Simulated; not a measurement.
**Computed properties of AlB₂P₃ (ordering on zincblende)**

All numbers come from a plane-wave code. No spin polarisation. The prototype was imposed, so other structures may be more stable.

The cell is AlB₂P₃, ordered on the zincblende lattice (I-4m2) with 6 atoms a cell; cell and atoms were relaxed with r2SCAN. Space group I-4m2 (No. 119), tetragonal; conventional cell a = 3.387 Å, c = 15.028 Å, 14.36 Å³ an atom. Around B lie 4 P at 2.02 Å; around P lie 4 B at 2.02 Å; around P lie 2 B at 2.02 Å and 2 Al at 2.30 Å; around Al lie 4 P at 2.30 Å.

```yaml
crystal:
  lattice:
    - [-1.69329, 1.69329, 7.51417]
    - [1.69329, -1.69329, 7.51417]
    - [1.69329, 1.69329, -7.51417]
  atoms:
    - { symbol: B, position: [0.82375, 0.82375, 0.00000] }
    - { symbol: P, position: [0.25000, 0.75000, 0.50000] }
    - { symbol: B, position: [0.17625, 0.17625, 0.00000] }
    - { symbol: P, position: [0.60326, 0.10326, 0.50000] }
    - { symbol: Al, position: [0.50000, 0.50000, 0.00000] }
    - { symbol: P, position: [0.89674, 0.39674, 0.50000] }
```

Relaxed lattice by functional, symmetry kept:
```
functional    k mesh  a (Å)   c (Å)  volume (Å³/atom)
       PBE  10×10×10  3.394  15.087             14.49
    r2SCAN  10×10×10  3.387  15.028             14.36
```

On this one geometry the levels give:
```tsv
level	k mesh	gap (eV)	kind	edges	least direct gap (eV)	rough cost
PBE	10×10×10	0.64	indirect	Γ → M	0.76	40 core-seconds
r2SCAN	10×10×10	0.87	indirect	Γ → Γ–M (0.80)	0.98	90 core-seconds
HSE06	6×6×6	1.36	indirect	Γ → M	1.51	15 core-minutes
PBE0	6×6×6	2.05	indirect	Γ → M	2.19	16 core-minutes
```
PBE: smearing of 0.02 eV; the others have fixed occupations.
Wave cutoffs: 420 eV, 500 eV (r2SCAN).
Costs come from shared machines and give only the order; PBE's includes the band path. The runs had 4 threads of Arm Neoverse N1, with other jobs on the host.

With HSE06 the valence top lies at Γ and the conduction bottom at M, 1.36 eV higher; the smallest vertical gap, at Γ, is 1.51 eV. The lowest empty level at X lies only 26 meV higher, so the place of the conduction bottom isn't settled.

r2SCAN covers 32 % of the step from PBE to HSE06, while HSE06 needs about 10 times r2SCAN's rough cost (on a coarser mesh). Among these functionals the gap stays indirect.
